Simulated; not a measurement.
LaAgSb2: what a change of kpoints.KSPACING, scf.max_iter does

All numbers are calculated (PBE, no spin polarisation, no spin-orbit coupling; PAW set soft_2, 420 eV, k-mesh 3×3×2 shifted by half a step), not measured. These are the settings of the reference run.

Cell:

```
cell
1.0
     0.0000    8.8653    0.0000
     8.8653    0.0000    0.0000
     0.0000    0.0000  -10.9638
La Ag Sb
8 8 16
Direct
  0.0000 0.2500 0.7600
  0.5000 0.2500 0.7600
  0.0000 0.7500 0.7600
  0.5000 0.7500 0.7600
  0.2500 0.5000 0.2400
  0.7500 0.5000 0.2400
  0.2500 0.0000 0.2400
  0.7500 0.0000 0.2400
  0.5000 0.0000 0.5000
  0.0000 0.0000 0.5000
  0.5000 0.5000 0.5000
  0.0000 0.5000 0.5000
  0.2500 0.2500 0.5000
  0.7500 0.2500 0.5000
  0.2500 0.7500 0.5000
  0.7500 0.7500 0.5000
  0.0000 0.5000 0.0000
  0.5000 0.5000 0.0000
  0.0000 0.0000 0.0000
  0.5000 0.0000 0.0000
  0.2500 0.2500 0.0000
  0.7500 0.2500 0.0000
  0.2500 0.7500 0.0000
  0.7500 0.7500 0.0000
  0.5000 0.2500 0.3295
  0.0000 0.2500 0.3295
  0.5000 0.7500 0.3295
  0.0000 0.7500 0.3295
  0.2500 0.0000 0.6705
  0.7500 0.0000 0.6705
  0.2500 0.5000 0.6705
  0.7500 0.5000 0.6705
```

The reference run of this cell is solved again as a single point with these keys changed:

| key | reference run | changed run |
| --- | --- | --- |
| kpoints.KSPACING | not typed | 400 |
| scf.max_iter | not typed | 75 |

Problem. Does this change matter?

Solution. It is refused before the calculation starts. Message: Error: YAML parse error: error: line 44 column 3: unknown field `KSPACING`, expected one of mp_grid, list, band_path, initial_grid, further_shifts
  --> <input>:44:3
   |
42 | kpoints:
43 |   mp_grid: { grid: [3, 3, 2], shift: [0.0, 0.0, 0.5] }
44 |   KSPACING: 400
   |   ^ unknown field `KSPACING`, expected one of mp_grid, list, band_path, initial_grid, further_shifts
45 | hamiltonian:
46 |   xc:
